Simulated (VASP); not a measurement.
# GaAs: hybrid whose share of exact exchange follows its own dielectric constant

GaAs, F-43m (no. 216), 2 atoms in the cell. Dielectric-dependent range-separated hybrid (a quarter at short range), share of exact exchange made self-consistent with the dielectric constant; PAW potentials As, Ga_d (PBE set).

Valence electrons counted for the screening: 8; Cycles of the dielectric constant: 3.

## Input

INCAR.step1:
```
SYSTEM = GaAs
PREC = Accurate
ENCUT = 450
EDIFF = 1E-8
ISMEAR = 0
SIGMA = 0.02
LREAL = .False.
LASPH = .True.
GGA_COMPAT = .False.
ALGO = Normal
NELM = 150
ISIF = 2
LWAVE = .True.
LCHARG = .False.
GGA = PE
LCALCEPS = .True.
KPAR = 4
```

INCAR.step2, as INCAR.step1 but for:
```
- EDIFF = 1E-8
+ EDIFF = 1E-7
+ LHFCALC = .True.
+ LMODELHF = .True.
+ AEXX = 0.0812
+ BEXX = 0.25
+ HFSCREEN = 1.022
+ PRECFOCK = Fast
+ NKRED = 2
+ ISTART = 1
+ HFRCUT = -1
```

INCAR.step3, as INCAR.step2 but for:
```
- AEXX = 0.0812
+ AEXX = 0.0911
```

INCAR.step4 changes the same tag again: AEXX = 0.0915.

INCAR.step5, as INCAR.step4 but for:
```
- EDIFF = 1E-7
- LWAVE = .True.
- AEXX = 0.0915
- NKRED = 2
- LCALCEPS = .True.
+ EDIFF = 1E-6
+ LWAVE = .False.
+ AEXX = 0.0916
```

KPOINTS:
```
k-points
0
Gamma
  4 4 4
```

KPOINTS_OPT:
```
path GXWKGLUWLK,UX
5
line-mode
reciprocal
 0.0000000000  0.0000000000  0.0000000000  G
 0.5000000000  0.0000000000  0.5000000000  X

 0.5000000000  0.0000000000  0.5000000000  X
 0.5000000000  0.2500000000  0.7500000000  W

 0.5000000000  0.2500000000  0.7500000000  W
 0.3750000000  0.3750000000  0.7500000000  K

 0.3750000000  0.3750000000  0.7500000000  K
 0.0000000000  0.0000000000  0.0000000000  G

 0.0000000000  0.0000000000  0.0000000000  G
 0.5000000000  0.5000000000  0.5000000000  L

 0.5000000000  0.5000000000  0.5000000000  L
 0.6250000000  0.2500000000  0.6250000000  U

 0.6250000000  0.2500000000  0.6250000000  U
 0.5000000000  0.2500000000  0.7500000000  W

 0.5000000000  0.2500000000  0.7500000000  W
 0.5000000000  0.5000000000  0.5000000000  L

 0.5000000000  0.5000000000  0.5000000000  L
 0.3750000000  0.3750000000  0.7500000000  K

 0.6250000000  0.2500000000  0.6250000000  U
 0.5000000000  0.0000000000  0.5000000000  X
```

POSCAR:
```
GaAs
1.0
    0.0000000000      2.8268500000      2.8268500000
    2.8268500000      0.0000000000      2.8268500000
    2.8268500000      2.8268500000      0.0000000000
As Ga
1 1
Direct
    0.7500000000      0.7500000000      0.7500000000
    0.0000000000      0.0000000000      0.0000000000
```

Commands (each step's output is kept before the next begins):
```
cat potpaw_PBE.64/As/POTCAR potpaw_PBE.64/Ga_d/POTCAR > POTCAR
cp INCAR.step1 INCAR
mpirun -np 4 vasp_std > vasp.out
cp INCAR.step2 INCAR
mpirun -np 4 vasp_std > vasp.out
cp INCAR.step3 INCAR
mpirun -np 4 vasp_std > vasp.out
cp INCAR.step4 INCAR
mpirun -np 4 vasp_std > vasp.out
cp INCAR.step5 INCAR
mpirun -np 4 vasp_std > vasp.out
```

## Result

- Gap, path and mesh (eV): 1.22
- Direct gap, path and mesh (eV): 1.22
- Share of exact exchange (from 1/ε∞): 0.092
- Screening parameter (1/Å): 1.02

Cycles:

| Step | Dielectric constant | Exact exchange at long range | Gap on the mesh (eV) |
|---|---|---|---|
| 0 | 12.31 | - | 0.51 |
| 1 | 10.97 | 0.081 | 1.40 |
| 2 | 10.92 | 0.091 | 1.47 |
| 3 | 10.92 | 0.091 | 1.47 |

Limits: Unscreened exchange converges slowly with the k mesh, and this mesh is modest; the dielectric constant comes from finite fields on this mesh and isn't converged with it; the cycles sample the exchange on half the mesh in each direction and the last run on all of it, so only the last gap is the result.

VASP 6.6.1 took 1073 s on 4 cores (Intel Xeon Platinum 8488C (Sapphire Rapids)), a shared host.
